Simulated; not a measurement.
All numbers below come from DFT PBE, scalar-relativistic, plane waves, PAW. Settings: cutoff 420 eV, Γ-centred meshes spaced at most about 0.3 Å⁻¹, and about 0.25 Å⁻¹ or finer for metals (2π included), Gaussian smearing. No spin polarisation.

These are static total energies at zero pressure.

Question: Order these relaxed structures of Pt2F by energy, lowest first, with the energy over the lowest of them.
1.

Space group Fm-3m (No. 225). a = 5.705 Å, b = 5.705 Å, c = 5.705 Å, α = 90.00°, β = 90.00°, γ = 90.00°
```
atom  site  symmetry       x       y       z
  Pt    8c      -43m  0.2500  0.7500  0.7500
   F    4a      m-3m  0.0000  0.0000  0.0000
```

2.

Space group P6/mmm (No. 191). a = 4.428 Å, b = 4.428 Å, c = 2.638 Å, α = 90.00°, β = 90.00°, γ = 120.00°
```json
{"atom": "Pt", "site": "2d", "symmetry": "-6m2", "x": "0.3333", "y": "0.6667", "z": "0.5000"}
{"atom": "F", "site": "1a", "symmetry": "6/mmm", "x": "0.0000", "y": "0.0000", "z": "0.0000"}
```

Answer: 2 (0 meV/atom), 1 (560 meV/atom). Forms: cell 2 P6/mmm; cell 1 anti-fluorite type, Fm-3m. Counting F atoms around Pt (those within 1.25 times the shortest such distance or 1.15 times the sum of covalent radii, 1.27 where that leaves under three; the shortest distance is added where it exceeds 1.18 times the sum of covalent radii): cell 2 has Pt 6 from 2.9 Å; cell 1 has Pt 4 from 2.5 Å. Both come from invented guesses. The lowest form computed isn't among them: it has the anti-3R molybdenite type, space group R3m (No. 160), 14.0 Å³/atom and lies 184 meV/atom below the best shown. Even the lowest of the cells shown lies +0.16 eV/atom against the elements.

Spin–orbit coupling, which can matter for Pt, is left out. In P6/mmm, Fm-3m an odd number of electrons in the primitive cell allows no gap without spin; a larger cell or a magnetic state could open one. A magnetic state wasn't ruled out in cells without spin, among them P6/mmm, Fm-3m. Cells relaxed within their symmetry can be saddle points. Some structure types and database cells were kept out of the candidates from the start, so a known form may be missing.
